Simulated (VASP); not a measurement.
SrSnO₃ (cubic perovskite), PBEsol single-point calculation: the unnamed code's output and VASP's

```yaml
crystal:
  lattice:
    - [4.05992, 0.00000, 0.00000]
    - [0.00000, 4.05992, 0.00000]
    - [0.00000, 0.00000, 4.05992]
  atoms:
    - { symbol: Sr, position: [0.00000, 0.00000, 0.00000] }
    - { symbol: Sn, position: [0.50000, 0.50000, 0.50000] }
    - { symbol: O, position: [0.50000, 0.50000, 0.00000] }
    - { symbol: O, position: [0.50000, 0.00000, 0.50000] }
    - { symbol: O, position: [0.00000, 0.50000, 0.50000] }
```

The unnamed code printed

```
SCF 1 converged in 6 iterations: F = -11128.179953 eV  dr2 = 1.30e-8
  greatest PAW one-centre occupation: 0.997 electrons in one spin orbital (limit 2), on the Sn atom at site 1 (counted from 0), in its partial waves of l = 2
NSCF: frozen V_eff on 4 k-points
SCF converged after 6 iterations
Free energy (F): -11128.179953 eV
Harris-Foulkes:  -11128.179953 eV  (|F-HF|=3.19e-9)
Internal energy: -11128.179953 eV  (E = F + TS)
E sigma→0 (E₀):  -11128.179953 eV
Fermi energy:    9.424849 eV
--- Per-component energies (eV) ---
  E_band       = -100.184185
  E_kinetic    = 961.888300
  E_local      = -2382.967151  (includes V_loc(G=0)·N_el)
  E_nonlocal   = 321.171526
  E_hartree    = 1030.503483
  E_xc         = -768.342020
  E_vxc        = -538.569311  (∫ρ·V_xc dr)
  E_paw        = -7179.210294  (= ΣΔE_a)
  E_vpaw       = -522.721643  (= ΣTr[D̂ρ^β])
  E_aug_tail   = 0.007319  (compensation charges beyond the density's cutoff)
  E_ewald      = -3111.756167
  E_core_change = 0.525051  (= ΣΔE_core)
  E_smearing   = -0.000000  (= −TS)
  E_closure    = 0.000000  (closes the sum)
  Σ components = -11128.179953   (vs F -11128.179953, Δ=0.00e0)
--- Forces (eV/Å), atoms counted from 1 ---
  atom   1  Sr    -0.00000000     0.00000000     0.00000000
  atom   2  Sn     0.00000000     0.00000000    -0.00000000
  atom   3  O      0.00000000    -0.00000000     0.00000000
  atom   4  O      0.00000000    -0.00000000    -0.00000000
  atom   5  O      0.00000000     0.00000000     0.00000000
  max |Σ_I F_I| component: 9.97e-29 eV/Å
--- Stress (GPa, compression-positive) ---
       -0.143381       0.000000       0.000000
        0.000000      -0.143381       0.000000
        0.000000       0.000000      -0.143381
  P = ⅓ Tr σ = -0.1434 GPa (-1.434 kbar)
--- Band table (eV; the first three rows and the last of 20) ---
  k-point 0: bands = ["-23.4612", "-11.1803", "-11.1803", "-10.1877", "-10.1877", "-10.1877", "-8.6681", "-5.4663", "-5.4663", "-5.4663", "-5.1729", "-5.1729", "4.3923", "4.3923", "4.3923", "8.3319", "8.3319", "8.3319", "8.5804", "8.5804", "8.5804", "10.7798", "14.5784", "14.5784", "15.2582", "16.6000"]
  k-point 1: bands = ["-23.4578", "-11.1791", "-11.0981", "-10.1940", "-10.1940", "-10.1875", "-8.6054", "-5.8197", "-5.4532", "-5.4532", "-5.1666", "-5.1403", "4.4268", "4.4268", "4.4820", "7.9655", "8.1389", "8.2495", "8.2495", "8.5135", "8.5135", "11.7817", "14.9555", "14.9976", "15.8068", "16.6784"]
  k-point 2: bands = ["-23.4509", "-11.1767", "-10.9335", "-10.2065", "-10.2065", "-10.1871", "-8.3472", "-6.6250", "-5.4269", "-5.4269", "-5.1540", "-5.0907", "4.4926", "4.4926", "4.7038", "7.1227", "7.7973", "8.1336", "8.1336", "8.3468", "8.3468", "13.6415", "15.7639", "15.8431", "16.8509", "17.2931"]
  k-point 19: bands = ["-23.4245", "-10.5023", "-10.5023", "-10.2402", "-10.2402", "-10.2402", "-7.1950", "-7.1950", "-7.1950", "-5.6090", "-5.6090", "-5.6090", "0.2680", "6.9143", "6.9143", "6.9143", "8.7689", "8.7689", "9.4248", "9.4248", "9.4248", "14.8873", "14.8873", "14.8873", "18.2226", "18.5453"]
```

Datasets and cutoffs are each program's own. VASP's cell holds 42 valence electrons and the unnamed code's 42. The unnamed code's stress includes a Pulay correction; VASP's doesn't.

What does VASP give for the same cell and level of theory?

gap between bands v and c 1.34 eV; least direct gap 2.20 eV; pressure 0.5 GPa.

From OUTCAR

```
k-points           NKPTS =     20   k-points in BZ     NKDIM =     20   number of bands    NBANDS=     29

   NELECT =      42.0000    total number of electrons

   dimension x,y,z NGX =    30 NGY =   30 NGZ =   30
   dimension x,y,z NGXF=    60 NGYF=   60 NGZF=   60

  energy-cutoff  :      520.00
  volume of cell :       66.92
      direct lattice vectors                 reciprocal lattice vectors
     4.059918114  0.000000000  0.000000000     0.246310387  0.000000000  0.000000000
     0.000000000  4.059918114  0.000000000     0.000000000  0.246310387  0.000000000
     0.000000000  0.000000000  4.059918114     0.000000000  0.000000000  0.246310387

 k-points in reciprocal lattice and weights: KPOINTS created by Atomic Simulation Env
   0.00000000  0.00000000  0.00000000       0.005
   0.16666667  0.00000000  0.00000000       0.028
   0.33333333  0.00000000  0.00000000       0.028
   0.50000000  0.00000000  0.00000000       0.014
   0.16666667  0.16666667  0.00000000       0.056
   0.33333333  0.16666667  0.00000000       0.111
   0.50000000  0.16666667  0.00000000       0.056
   0.33333333  0.33333333  0.00000000       0.056
   ...

 E-fermi :   4.5931

 k-point     1 :       0.0000    0.0000    0.0000
  band No.  band energies     occupation
      1     -28.5127      2.00000
      2     -16.1478      2.00000
      3     -16.1478      2.00000
      4     -15.1460      2.00000
      5     -15.1460      2.00000
      6     -15.1460      2.00000
      7     -13.6738      2.00000
      8     -10.5156      2.00000
      9     -10.5156      2.00000
     10     -10.5156      2.00000
     11     -10.1628      2.00000
     12     -10.1628      2.00000
     13      -0.6145      2.00000
     14      -0.6145      2.00000
     15      -0.6145      2.00000
     16       3.3390      2.00000
     17       3.3390      2.00000
     18       3.3390      2.00000
     19       3.5781      2.00000
     20       3.5781      2.00000
     21       3.5781      2.00000
     22       5.7741      0.00000
     23       9.5556      0.00000
     24       9.5556      0.00000
     25      10.2479      0.00000
     26      11.5733      0.00000
     27      11.5733      0.00000
     28      11.5733      0.00000
     29      17.6439      0.00000

 k-point     2 :       0.1667    0.0000    0.0000
  band No.  band energies     occupation
      1     -28.5093      2.00000
      2     -16.1466      2.00000
      3     -16.0649      2.00000
      4     -15.1523      2.00000
      5     -15.1523      2.00000
      6     -15.1458      2.00000
      7     -13.6115      2.00000
      8     -10.8351      2.00000
      9     -10.5026      2.00000
     10     -10.5026      2.00000
     11     -10.1657      2.00000
     12     -10.1565      2.00000
     13      -0.5807      2.00000
     14      -0.5807      2.00000
     15      -0.5242      2.00000
     16       2.9624      2.00000
     17       3.1417      2.00000
     18       3.2547      2.00000
     19       3.2547      2.00000
     20       3.5105      2.00000
     21       3.5105      2.00000
     22       6.7758      0.00000
     23       9.9354      0.00000
     24       9.9772      0.00000
     25      10.7980      0.00000
     26      11.6518      0.00000
     27      11.9133      0.00000
     28      11.9133      0.00000
     29      17.1719      0.00000

 k-point     3 :       0.3333    0.0000    0.0000
  band No.  band energies     occupation
      1     -28.5024      2.00000
      2     -16.1441      2.00000
      3     -15.8989      2.00000
      4     -15.1647      2.00000
      5     -15.1647      2.00000
      6     -15.1453      2.00000
      7     -13.3528      2.00000
      8     -11.6283      2.00000
      9     -10.4765      2.00000
     10     -10.4765      2.00000
     11     -10.1433      2.00000
     12     -10.1316      2.00000
     13      -0.5159      2.00000
     14      -0.5159      2.00000
     15      -0.3006      2.00000
     16       2.1193      2.00000
     17       2.7945      2.00000
     18       3.1366      2.00000
     19       3.1366      2.00000
     20       3.3444      2.00000
     21       3.3444      2.00000
     22       8.6370      0.00000
     23      10.7481      0.00000
     24      10.8250      0.00000
     25      11.8237      0.00000
     26      12.2928      0.00000
     27      12.6226      0.00000
     28      12.6226      0.00000
     29      15.8752      0.00000

 ...

  Total        0.1943579      0.1943579      0.1943579     -0.0000000     -0.0000000     -0.0000000
  in kB        4.6532981      4.6532981      4.6532981     -0.0000000     -0.0000000     -0.0000000
  external PRESSURE =       4.6532981 kB  Pullay stress =       0.0000000 kB

 POSITION                                       TOTAL-FORCE (eV/Angst)
 -----------------------------------------------------------------------------------
      0.00000      0.00000      0.00000         0.000000      0.000000      0.000000
      2.02996      2.02996      2.02996         0.000000      0.000000      0.000000
      2.02996      2.02996      0.00000         0.000000      0.000000      0.000000
      2.02996      0.00000      2.02996         0.000000      0.000000      0.000000
      0.00000      2.02996      2.02996         0.000000      0.000000      0.000000
 -----------------------------------------------------------------------------------
    total drift:                                0.000000      0.000000     -0.000000

  FREE ENERGIE OF THE ION-ELECTRON SYSTEM (eV)
  ---------------------------------------------------
  free  energy   TOTEN  =       -33.0126215859 eV

  energy  without entropy=      -33.0126215859  energy(sigma->0) =      -33.01262159
```

The PBEsol single point behind this (5 atoms in its input) took 44 s of wall time on one MPI rank of Intel Xeon Platinum 8488C. The command was `mpirun -np 1 vasp_std`. The host was shared, so the time is rough.
